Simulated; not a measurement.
# TlBiTe2: the cell at several levels of theory, part 3 of 3

The system is an ordered 4-atom cell of TlBiTe2 on the rocksalt lattice (R-3m), a generated structure that needn't be the ground state.

Plane waves. Earlier steps stand in the parts before.

## Step 4: Relaxing with PBEsol

The cell of step 2 is the starting point.

Input file input.yaml:

```yaml
crystal:
  lattice:
    - [2.2930046761, 1.323866867, 7.9628705241]
    - [-2.2930046761, 1.323866867, 7.9628705241]
    - [0.0, -2.6477337341, 7.9628705241]
  atoms:
    - { symbol: Tl, position: [1.0, 0.0, 0.0] }
    - { symbol: Bi, position: [0.5, 0.5, 0.5] }
    - { symbol: Te, position: [0.2407203187, 0.2407203187, 0.2407203187] }
    - { symbol: Te, position: [0.7592796813, 0.7592796813, 0.7592796813] }
kpoints:
  mp_grid: { grid: [6, 6, 6] }
hamiltonian:
  xc: pbesol
scf:
  occupations: { method: fermi_dirac, width: 0.02 }
relax:
  f_tol: 0.005
  cell: {}
```

The run is started by

```bash
$ dft run input.yaml --threads 2 --pin off --max-ram 2211MiB --backend cpu --events-out ev --progress --plain --runs-dir out
```

Output:

```text
Warning: RAYON_NUM_THREADS=2 ignored (pool sized by the plan → 2); use --threads N
basis.fft_grid_basis auto: the FFT boxes are laid along the combinations [[1, 0, -1], [0, 1, -1], [0, 0, 1]] of the cell's own vectors, 4.586, 4.586 and 8.392 Å long. The dense box has 32×32×60 points. Along the cell's own vectors, as sized, it would have 60×60×60, 3.52 times as many. Of the 12 symmetry operations that the crystal satisfies within crystal.symmetry.tolerance (time reversal apart; of a slab, those that keep its plane) the dense box along the cell's own vectors carries 12, and the one as laid loses 8 of those. basis.fft_grid_basis: typed keeps the cell's own vectors: state it where this run's energies or levels are differenced outside the engine with another run's, or held beside a run that keeps those vectors.
Engine: dft, aarch64-unknown-linux-gnu
Pseudopotentials: kind: paw
Pseudopotential: Tl, paw, valence charge 13, recommended cutoff 420 eV (normal), Tl.paw
Pseudopotential: Bi, paw, valence charge 15, recommended cutoff 420 eV (normal), Bi.paw
Pseudopotential: Te, paw, valence charge 16, recommended cutoff 420 eV (normal), Te.paw
Functional definition: PBEsol
  exchange = pbesol_x
  correlation = pbesol_c
Crystal: 4 atoms, lattice volume = 145.034 Å³
Basis set: ecut = 420 eV, 2823 PW (Γ), FFT grids on a1−a3, a2−a3, a3, exchange–correlation on 64×64×120 points (8 copies of the dense FFT grid, shifted against one another)
Bands: 36, of which v1, the nominal top of the filled ones, is band 30 counted from 1 (29 counted from 0)
Symmetry: 12 space group operations
Space group: R-3m (ITA 166), of the structure as read, at distance tolerance 5.3e-5 Å
k-points: 32 of 216
Non-local potential: Tl, projectors of the file, l = 0: 2, l = 1: 2, l = 2: 2, l = 3: 1
Non-local potential: Bi, projectors of the file, l = 0: 2, l = 1: 2, l = 2: 2, l = 3: 2
Non-local potential: Te, projectors of the file, l = 0: 2, l = 1: 2, l = 2: 2, l = 3: 2
PAW form: soft (Blöchl's): semilocal exchange-correlation on the pseudo side does not see the compensation charge
PAW frozen core: Tl, regenerated for the run's functional, and the local potential with it (the file was generated under x = pbe(κ = 0.804, μ = 0.2195149727645171), c = pbe(β = 0.06672455060314922))
PAW frozen core: Bi, regenerated for the run's functional, and the local potential with it (the file was generated under x = pbe(κ = 0.804, μ = 0.2195149727645171), c = pbe(β = 0.06672455060314922))
PAW frozen core: Te, regenerated for the run's functional, and the local potential with it (the file was generated under x = pbe(κ = 0.804, μ = 0.2195149727645171), c = pbe(β = 0.06672455060314922))
PAW one-centre angular grid: Tl, 590 points (default); XC on 64 Gauss nodes
PAW one-centre angular grid: Bi, 590 points (default); XC on 64 Gauss nodes
PAW one-centre angular grid: Te, 590 points (default); XC on 64 Gauss nodes
Initial density: superposition of atomic densities (neutral atoms: chi_scale 0, normalization atom), corrected by the library's trained network
Initial wavefunctions: pseudopotential atomic-orbital guess
Functional: x = pbesol(κ = 0.804, μ = 0.12345679012345678), c = pbesol(β = 0.046)
SCF iter   1: F=—  HF=-37341.745528 eV  |F-HF|=—  |Δ(HF+E_count)|=         —  Δρ=2.35e-3  dr2=1.47e-2  ethr=1.77e-3  ⟨swp⟩=8.8  Hψ=5256  notcnv=0
preconditioner: auto → Resta (q_TF=auto, 2.355 Å⁻¹)  ε∞=3.9  [insulator: Δε(μ)=0.375 eV  Ē_g=9.903 eV  σ=0.020 eV  W_gap=1.00  n_scr=28 (ndim 8)  ℏωp=16.9 eV  f_vac=0.034  D(μ)=0.00/eV (n_scr^D=0)  ε∞_Penn≈3.9]
SCF iter   2: F=—  HF=-37341.737976 eV  |F-HF|=—  |Δ(HF+E_count)|=   7.55e-3  Δρ=1.07e-3  dr2=2.16e-3  ethr=2.46e-5  ⟨swp⟩=2.9  Hψ=2253  notcnv=0  defer=44
SCF iter   3: F=—  HF=-37341.737634 eV  |F-HF|=—  |Δ(HF+E_count)|=   3.42e-4  Δρ=3.13e-4  dr2=1.58e-4  ethr=3.60e-6  ⟨swp⟩=2.0  Hψ=1748  notcnv=0  defer=44
SCF iter   4: F=—  HF=-37341.737668 eV  |F-HF|=—  |Δ(HF+E_count)|=   3.38e-5  Δρ=1.33e-4  dr2=3.07e-5  ethr=2.64e-7  ⟨swp⟩=2.2  Hψ=1648  notcnv=0  defer=44
SCF iter   5: F=—  HF=-37341.737687 eV  |F-HF|=—  |Δ(HF+E_count)|=   1.95e-5  Δρ=2.30e-5  dr2=1.38e-6  ethr=5.12e-8  ⟨swp⟩=2.0  Hψ=1332  notcnv=0  defer=44
SCF iter   6: F=—  HF=-37341.737688 eV  |F-HF|=—  |Δ(HF+E_count)|=   6.07e-7  Δρ=8.89e-6  dr2=2.65e-7  ethr=2.30e-9  ⟨swp⟩=2.4  Hψ=1877  notcnv=0  defer=44
SCF iter   7: F=-37341.737688 eV  HF=-37341.737688 eV  |F-HF|=1.06e-8  |Δ(HF+E_count)|=   1.06e-7  Δρ=2.48e-6  dr2=8.70e-9  ethr=1.67e-10  ⟨swp⟩=5.0  Hψ=4178  notcnv=0
SCF 1 converged in 7 iterations: F = -37341.737688 eV  dr2 = 8.70e-9
relax step   1: F+E_penalty+E_count = -37341.73768816 eV  Δ(F+E_penalty+E_count) = +0.000e0 eV  max|allowed force component| = 4.894e-2 eV/Å  Δτ_max = 0.0000 Å  P = -2.187 GPa  Ω = 145.034 Å³  (7 SCF iters, dr2 threshold 1.00e-7 eV, accepted)
Crystal: 4 atoms, lattice volume = 135.286 Å³
Basis set: ecut = 420 eV, 2655 PW (Γ), FFT grids on a1−a3, a2−a3, a3, exchange–correlation on 64×64×120 points (8 copies of the dense FFT grid, shifted against one another)
Initial density: handed on by an earlier stage of this run
Initial wavefunctions: those handed on with the density
iter 1 solved again at ethr=3.95e-5 eV; its pass at ethr=3.10e-3 eV (dr2=2.37e-2 eV) is discarded
SCF iter   1: F=—  HF=-37341.792467 eV  |F-HF|=—  |Δ(HF+E_count)|=         —  Δρ=1.52e-3  dr2=2.34e-2  ethr=3.95e-5  ⟨swp⟩=2.5  Hψ=6471  notcnv=0
preconditioner: auto → Resta (q_TF=auto, 2.383 Å⁻¹)  ε∞=3.9  [insulator: Δε(μ)=0.317 eV  Ē_g=10.198 eV  σ=0.020 eV  W_gap=1.00  n_scr=28 (ndim 8)  ℏωp=17.5 eV  f_vac=0.020  D(μ)=0.00/eV (n_scr^D=0)  ε∞_Penn≈3.9]
SCF iter   2: F=—  HF=-37341.787981 eV  |F-HF|=—  |Δ(HF+E_count)|=   4.49e-3  Δρ=7.81e-4  dr2=2.52e-3  ethr=3.90e-5  ⟨swp⟩=3.1  Hψ=1588  notcnv=0
SCF iter   3: F=—  HF=-37341.787485 eV  |F-HF|=—  |Δ(HF+E_count)|=   4.96e-4  Δρ=3.29e-4  dr2=2.53e-4  ethr=4.21e-6  ⟨swp⟩=2.0  Hψ=1352  notcnv=0
SCF iter   4: F=—  HF=-37341.787469 eV  |F-HF|=—  |Δ(HF+E_count)|=   1.58e-5  Δρ=8.48e-5  dr2=1.86e-5  ethr=4.21e-7  ⟨swp⟩=2.3  Hψ=1543  notcnv=0
SCF iter   5: F=—  HF=-37341.787473 eV  |F-HF|=—  |Δ(HF+E_count)|=   3.21e-6  Δρ=2.35e-5  dr2=1.09e-6  ethr=3.11e-8  ⟨swp⟩=2.2  Hψ=1776  notcnv=0
SCF iter   6: F=-37341.787474 eV  HF=-37341.787473 eV  |F-HF|=1.10e-7  |Δ(HF+E_count)|=   7.19e-7  Δρ=7.51e-6  dr2=9.18e-8  ethr=6.67e-10  ⟨swp⟩=5.0  Hψ=4570  notcnv=0
SCF 2 converged in 6 iterations: F = -37341.787474 eV  dr2 = 9.18e-8
relax step   2: F+E_penalty+E_count = -37341.78747351 eV  Δ(F+E_penalty+E_count) = -4.979e-2 eV  max|allowed force component| = 3.470e-1 eV/Å  Δτ_max = 0.0160 Å  P = +0.649 GPa  Ω = 135.286 Å³  energy of the carried Pulay correction = +1.684e-3 eV  (6 SCF iters, dr2 threshold 4.00e-7 eV, accepted)
Crystal: 4 atoms, lattice volume = 134.510 Å³
Basis set: ecut = 420 eV, 2641 PW (Γ), FFT grids on a1−a3, a2−a3, a3, exchange–correlation on 64×64×120 points (8 copies of the dense FFT grid, shifted against one another)
iter 1 solved again at ethr=9.80e-6 eV; its pass at ethr=3.10e-3 eV (dr2=5.88e-3 eV) is discarded
SCF iter   1: F=—  HF=-37341.809536 eV  |F-HF|=—  |Δ(HF+E_count)|=         —  Δρ=1.92e-3  dr2=5.64e-3  ethr=9.80e-6  ⟨swp⟩=2.4  Hψ=5882  notcnv=0
preconditioner: auto → Resta (q_TF=auto, 2.385 Å⁻¹)  ε∞=4.0  [insulator: Δε(μ)=0.237 eV  Ē_g=10.154 eV  σ=0.020 eV  W_gap=0.99  n_scr=28 (ndim 8)  ℏωp=17.5 eV  f_vac=0.017  D(μ)=0.00/eV (n_scr^D=0)  ε∞_Penn≈4.0]
SCF iter   2: F=—  HF=-37341.807929 eV  |F-HF|=—  |Δ(HF+E_count)|=   1.61e-3  Δρ=8.70e-4  dr2=1.17e-3  ethr=9.41e-6  ⟨swp⟩=2.8  Hψ=2205  notcnv=0
SCF iter   3: F=—  HF=-37341.807613 eV  |F-HF|=—  |Δ(HF+E_count)|=   3.17e-4  Δρ=1.51e-4  dr2=2.47e-5  ethr=1.96e-6  ⟨swp⟩=2.1  Hψ=2011  notcnv=0
SCF iter   4: F=—  HF=-37341.807625 eV  |F-HF|=—  |Δ(HF+E_count)|=   1.20e-5  Δρ=4.08e-5  dr2=2.50e-6  ethr=4.12e-8  ⟨swp⟩=2.0  Hψ=2112  notcnv=0
SCF iter   5: F=-37341.807625 eV  HF=-37341.807625 eV  |F-HF|=1.14e-7  |Δ(HF+E_count)|=   2.33e-7  Δρ=9.72e-6  dr2=2.73e-7  ethr=6.67e-10  ⟨swp⟩=5.4  Hψ=4328  notcnv=0
SCF 3 converged in 5 iterations: F = -37341.807625 eV  dr2 = 2.73e-7
relax step   3: F+E_penalty+E_count = -37341.80762467 eV  Δ(F+E_penalty+E_count) = -2.015e-2 eV  max|allowed force component| = 7.446e-2 eV/Å  Δτ_max = 0.0823 Å  P = +0.038 GPa  Ω = 134.510 Å³  energy of the carried Pulay correction = +1.826e-3 eV  (5 SCF iters, dr2 threshold 4.00e-7 eV, accepted)
Crystal: 4 atoms, lattice volume = 135.139 Å³
Basis set: ecut = 420 eV, 2647 PW (Γ), FFT grids on a1−a3, a2−a3, a3, exchange–correlation on 64×64×120 points (8 copies of the dense FFT grid, shifted against one another)
iter 1 solved again at ethr=3.93e-7 eV; its pass at ethr=3.10e-3 eV (dr2=2.36e-4 eV) is discarded
SCF iter   1: F=—  HF=-37341.810814 eV  |F-HF|=—  |Δ(HF+E_count)|=         —  Δρ=3.77e-4  dr2=2.82e-4  ethr=3.93e-7  ⟨swp⟩=2.7  Hψ=7195  notcnv=0
preconditioner: auto → Resta (q_TF=auto, 2.383 Å⁻¹)  ε∞=4.0  [insulator: Δε(μ)=0.243 eV  Ē_g=10.139 eV  σ=0.020 eV  W_gap=1.00  n_scr=28 (ndim 8)  ℏωp=17.5 eV  f_vac=0.019  D(μ)=0.00/eV (n_scr^D=0)  ε∞_Penn≈4.0]
SCF iter   2: F=—  HF=-37341.810751 eV  |F-HF|=—  |Δ(HF+E_count)|=   6.20e-5  Δρ=1.94e-4  dr2=7.67e-5  ethr=3.93e-7  ⟨swp⟩=2.2  Hψ=1892  notcnv=0
SCF iter   3: F=—  HF=-37341.810736 eV  |F-HF|=—  |Δ(HF+E_count)|=   1.54e-5  Δρ=3.52e-5  dr2=2.55e-6  ethr=1.28e-7  ⟨swp⟩=2.0  Hψ=1586  notcnv=0
SCF iter   4: F=-37341.810737 eV  HF=-37341.810737 eV  |F-HF|=7.48e-9  |Δ(HF+E_count)|=   4.49e-7  Δρ=1.04e-5  dr2=2.04e-7  ethr=5.77e-10  ⟨swp⟩=5.4  Hψ=4676  notcnv=0
SCF 4 converged in 4 iterations: F = -37341.810737 eV  dr2 = 2.04e-7
relax step   4: F+E_penalty+E_count = -37341.81073654 eV  Δ(F+E_penalty+E_count) = -3.112e-3 eV  max|allowed force component| = 2.407e-3 eV/Å  Δτ_max = 0.0153 Å  P = -0.023 GPa  Ω = 135.139 Å³  energy of the carried Pulay correction = +1.711e-3 eV  (4 SCF iters, dr2 threshold 3.46e-7 eV, accepted)
Crystal: 4 atoms, lattice volume = 135.007 Å³
iter 1 solved again at ethr=1.99e-7 eV; its pass at ethr=3.10e-3 eV (dr2=1.20e-4 eV) is discarded
SCF iter   1: F=—  HF=-37341.811110 eV  |F-HF|=—  |Δ(HF+E_count)|=         —  Δρ=1.14e-4  dr2=4.84e-5  ethr=1.99e-7  ⟨swp⟩=3.0  Hψ=6496  notcnv=0
preconditioner: auto → Resta (q_TF=auto, 2.383 Å⁻¹)  ε∞=4.0  [insulator: Δε(μ)=0.226 eV  Ē_g=10.144 eV  σ=0.020 eV  W_gap=0.99  n_scr=28 (ndim 8)  ℏωp=17.5 eV  f_vac=0.019  D(μ)=0.00/eV (n_scr^D=0)  ε∞_Penn≈4.0]
SCF iter   2: F=—  HF=-37341.811103 eV  |F-HF|=—  |Δ(HF+E_count)|=   6.52e-6  Δρ=6.52e-5  dr2=1.23e-5  ethr=8.06e-8  ⟨swp⟩=1.8  Hψ=1212  notcnv=0
SCF iter   3: F=—  HF=-37341.811109 eV  |F-HF|=—  |Δ(HF+E_count)|=   6.22e-6  Δρ=1.69e-5  dr2=8.11e-7  ethr=2.05e-8  ⟨swp⟩=2.0  Hψ=1374  notcnv=0
SCF iter   4: F=—  HF=-37341.811109 eV  |F-HF|=—  |Δ(HF+E_count)|=   1.19e-7  Δρ=5.03e-6  dr2=7.05e-8  ethr=1.35e-9  ⟨swp⟩=2.0  Hψ=1636  notcnv=0
SCF iter   5: F=-37341.811109 eV  HF=-37341.811109 eV  |F-HF|=2.91e-10  |Δ(HF+E_count)|=   1.13e-8  Δρ=1.47e-6  dr2=4.12e-9  ethr=7.62e-11  ⟨swp⟩=5.0  Hψ=4305  notcnv=0
SCF 5 converged in 5 iterations: F = -37341.811109 eV  dr2 = 4.12e-9
relax step   5: F+E_penalty+E_count = -37341.81110935 eV  Δ(F+E_penalty+E_count) = -3.728e-4 eV  max|allowed force component| = 6.179e-3 eV/Å  Δτ_max = 0.0015 Å  P = +0.001 GPa  Ω = 135.007 Å³  energy of the carried Pulay correction = +1.735e-3 eV  (5 SCF iters, dr2 threshold 4.57e-8 eV, accepted)
Crystal: 4 atoms, lattice volume = 134.949 Å³
Basis set: ecut = 420 eV, 2659 PW (Γ), FFT grids on a1−a3, a2−a3, a3, exchange–correlation on 64×64×120 points (8 copies of the dense FFT grid, shifted against one another)
iter 1 solved again at ethr=2.19e-8 eV; its pass at ethr=3.10e-3 eV (dr2=1.31e-5 eV) is discarded
SCF iter   1: F=—  HF=-37341.811143 eV  |F-HF|=—  |Δ(HF+E_count)|=         —  Δρ=5.48e-5  dr2=7.71e-6  ethr=2.19e-8  ⟨swp⟩=3.0  Hψ=6294  notcnv=0
preconditioner: auto → Resta (q_TF=auto, 2.384 Å⁻¹)  ε∞=4.0  [insulator: Δε(μ)=0.220 eV  Ē_g=10.144 eV  σ=0.020 eV  W_gap=0.99  n_scr=28 (ndim 8)  ℏωp=17.5 eV  f_vac=0.019  D(μ)=0.00/eV (n_scr^D=0)  ε∞_Penn≈4.0]
SCF iter   2: F=—  HF=-37341.811144 eV  |F-HF|=—  |Δ(HF+E_count)|=   8.44e-7  Δρ=2.71e-5  dr2=1.61e-6  ethr=1.28e-8  ⟨swp⟩=1.8  Hψ=1202  notcnv=0
SCF iter   3: F=—  HF=-37341.811149 eV  |F-HF|=—  |Δ(HF+E_count)|=   4.95e-6  Δρ=5.50e-6  dr2=5.60e-8  ethr=2.69e-9  ⟨swp⟩=2.9  Hψ=2073  notcnv=0
SCF iter   4: F=—  HF=-37341.811149 eV  |F-HF|=—  |Δ(HF+E_count)|=   1.11e-8  Δρ=1.56e-6  dr2=7.68e-9  ethr=9.33e-11  ⟨swp⟩=2.1  Hψ=1469  notcnv=0
SCF iter   5: F=-37341.811149 eV  HF=-37341.811149 eV  |F-HF|=2.33e-10  |Δ(HF+E_count)|=  5.97e-10  Δρ=5.35e-7  dr2=8.57e-10  ethr=3.98e-12  ⟨swp⟩=5.2  Hψ=4298  notcnv=0
SCF 6 converged in 5 iterations: F = -37341.811149 eV  dr2 = 8.57e-10
relax step   6: F+E_penalty+E_count = -37341.81114859 eV  Δ(F+E_penalty+E_count) = -3.924e-5 eV  max|allowed force component| = 1.215e-4 eV/Å  Δτ_max = 0.0019 Å  P = -0.000 GPa  Ω = 134.949 Å³  energy of the carried Pulay correction = +1.745e-3 eV  (5 SCF iters, dr2 threshold 2.39e-9 eV, accepted)
Initial wavefunctions: pseudopotential atomic-orbital guess (no wavefunctions were taken with the density)
iter 1 solved again at ethr=2.27e-7 eV; its pass at ethr=3.10e-3 eV (dr2=1.36e-4 eV) is discarded
SCF iter   1: F=—  HF=-37341.809448 eV  |F-HF|=—  |Δ(HF+E_count)|=         —  Δρ=8.23e-5  dr2=1.58e-6  ethr=2.27e-7  ⟨swp⟩=3.9  Hψ=8506  notcnv=0
SCF iter   2: F=—  HF=-37341.809472 eV  |F-HF|=—  |Δ(HF+E_count)|=   2.36e-5  Δρ=4.14e-5  dr2=3.59e-7  ethr=2.64e-9  ⟨swp⟩=2.0  Hψ=2077  notcnv=0
SCF iter   3: F=—  HF=-37341.809472 eV  |F-HF|=—  |Δ(HF+E_count)|=   3.23e-7  Δρ=6.92e-6  dr2=1.42e-8  ethr=5.99e-10  ⟨swp⟩=3.0  Hψ=2199  notcnv=0
SCF iter   4: F=—  HF=-37341.809472 eV  |F-HF|=—  |Δ(HF+E_count)|=   1.05e-8  Δρ=4.89e-7  dr2=6.66e-10  ethr=2.36e-11  ⟨swp⟩=2.0  Hψ=1628  notcnv=0
SCF iter   5: F=-37341.809472 eV  HF=-37341.809472 eV  |F-HF|=1.46e-11  |Δ(HF+E_count)|=  2.98e-10  Δρ=1.50e-7  dr2=3.10e-11  ethr=1.00e-12  ⟨swp⟩=4.0  Hψ=5701  notcnv=0
SCF 7 converged in 5 iterations: F = -37341.809472 eV  dr2 = 3.10e-11
relax step   7: F+E_penalty+E_count = -37341.80947223 eV  Δ(F+E_penalty+E_count) = +1.676e-3 eV  max|allowed force component| = 2.240e-4 eV/Å  Δτ_max = 0.0000 Å  P = -0.004 GPa  Ω = 134.949 Å³  stress off target by 8.00e-3 GPa  SCF on the basis re-selected at this cell (its energy is not comparable with the rows above)  (5 SCF iters)
basis re-selected at this cell: Δ(F+E_penalty+E_count) = +1.676e-3 eV, ΔP = -0.004 GPa vs the last step (what re-selecting the basis moved, of the pressure what is left beyond the Pulay correction that the steps carried, after the strain that the cell walked since its last selection, with what the two solves' SCF thresholds leave and, on support functions, any second-order correction that the steps lacked; it is no measure of the basis error at this ecutwfc). This SCF's stress stands 8.00e-3 GPa from its target on what of the cell is left free (relax.cell.stress_tol is 5.00e-2 GPa) and its largest allowed force component is 2.24e-4 eV/Å (relax.f_tol is 5.00e-3 eV/Å): within both
SCF converged after 5 iterations
Free energy (F): -37341.809472 eV
Harris-Foulkes:  -37341.809472 eV  (|F-HF|=1.46e-11)
Internal energy: -37341.809460 eV  (E = F + TS)
E sigma→0 (E₀):  -37341.809466 eV
Entropy (-TS):   -0.000012 eV (-0.003 meV/atom)
Fermi energy:    8.835869 eV
--- Per-component energies (eV) ---
  E_band       = -649.412687
  E_kinetic    = 996.168386
  E_local      = -5137.259032  (includes V_loc(G=0)·N_el)
  E_nonlocal   = 267.418936
  E_hartree    = 2519.828634
  E_xc         = -626.829504
  E_vxc        = -495.694977  (∫ρ·V_xc dr)
  E_paw        = -29695.077818  (= ΣΔE_a)
  E_vpaw       = -1319.702586  (= ΣTr[D̂ρ^β])
  E_aug_tail   = -0.000790  (compensation charges beyond the density's cutoff)
  E_ewald      = -5666.935920
  E_core_change = 0.877648  (= ΣΔE_core)
  E_smearing   = -0.000012  (= −TS)
  E_closure    = 0.000000  (closes the sum)
  Σ components = -37341.809472   (vs F -37341.809472, Δ=0.00e0)
--- Forces (eV/Å), atoms counted from 1 ---
  atom   1  Tl     0.00000000    -0.00000000     0.00000000
  atom   2  Bi     0.00000000     0.00000000    -0.00000000
  atom   3  Te    -0.00000000    -0.00000000     0.00022404
  atom   4  Te     0.00000000     0.00000000    -0.00022404
  max |Σ_I F_I| component: 2.71e-20 eV/Å
--- Stress (GPa, compression-positive) ---
       -0.001626       0.000000       0.000000
        0.000000      -0.001626       0.000000
        0.000000       0.000000      -0.008004
  P = ⅓ Tr σ = -0.0038 GPa (-0.038 kbar)
--- Relaxed structure (6 steps of the walk, 6 accepted, 1 SCFs on fresh bases) ---
  F+E_penalty+E_count = -37341.80947223 eV   max|allowed force component| = 2.240e-4 eV/Å   (the final SCF, on the basis selected at the relaxed cell)
  cell:  # Å, volume = 134.9491 Å³
    - [2.2504354860392333, 1.299289533642538, 7.692122687598786]
    - [-2.2504354860392333, 1.299289533642538, 7.692122687598786]
    - [-1.553301696052506e-33, -2.5985790673333753, 7.692122687590628]
  atoms:
    - { symbol: Tl, position: [1.0, 5.551115123125783e-17, 0.0] }
    - { symbol: Bi, position: [0.5000000000000001, 0.5000000000000001, 0.5] }
    - { symbol: Te, position: [0.24300029000550186, 0.24300029000550186, 0.2430002900055018] }
    - { symbol: Te, position: [0.7569997099944983, 0.7569997099944983, 0.7569997099944983] }
```

Wall time 24 s (2 threads of Arm Neoverse V2, shared host); peak memory 0.51 GiB.

The path of the relaxation:

```csv
step,energy change (meV/atom),largest force (eV/Å),pressure (GPa),volume (Å³/atom)
1,0.0,0.0489,-2.19,36.259
2,-12.4,0.3470,0.65,33.821
3,-17.5,0.0745,0.04,33.628
4,-18.3,0.0024,-0.02,33.785
5,-18.4,0.0062,0.00,33.752
6,-18.4,0.0001,0.00,33.737
7,-17.9,0.0002,0.00,33.737
```

Step 7 solves the same cell on a plane-wave basis chosen anew, so the energy can jump there without a move.

The table lists every geometry solved, with passes on a fresh basis, whose energies don't compare exactly with the rows above.

```
                       before   after   change
                a (Å)   4.586   4.501  -1.86 %
                c (Å)  23.889  23.076  -3.40 %
     volume (Å³/atom)  36.259  33.737  -6.95 %
shortest distance (Å)   3.184   3.139  -1.41 %
          space group    R-3m    R-3m     same
```

## Step 5: All levels compared

The summary covers parts 1 to 3.

| level | a (Å) | c (Å) | volume (Å³/atom) | space group | SCF geometries |
| --- | --- | --- | --- | --- | --- |
| PBE | 4.586 | 23.889 | 36.259 | R-3m | 9 |
| r2SCAN | 4.555 | 23.819 | 35.660 | R-3m | 5 |
| PBEsol | 4.501 | 23.076 | 33.737 | R-3m | 7 |

What this shows: From the start to the first minimum the volume moved by +32.0 %. The volume runs from PBEsol (least) to PBE (most), a spread of 7.5 %, or 2.4 % in length if all axes shared it alike. A measured a is 4.526 Å (a printed reference work, data compilation); the misses are PBE +1.3 %, r2SCAN +0.6 %, PBEsol -0.6 %. A measured c is 23.116 Å (a printed reference work, data compilation); the misses are PBE +3.3 %, r2SCAN +3.0 %, PBEsol -0.2 %. The calculation is for a static lattice, without the thermal expansion and zero-point motion that a measured cell holds.
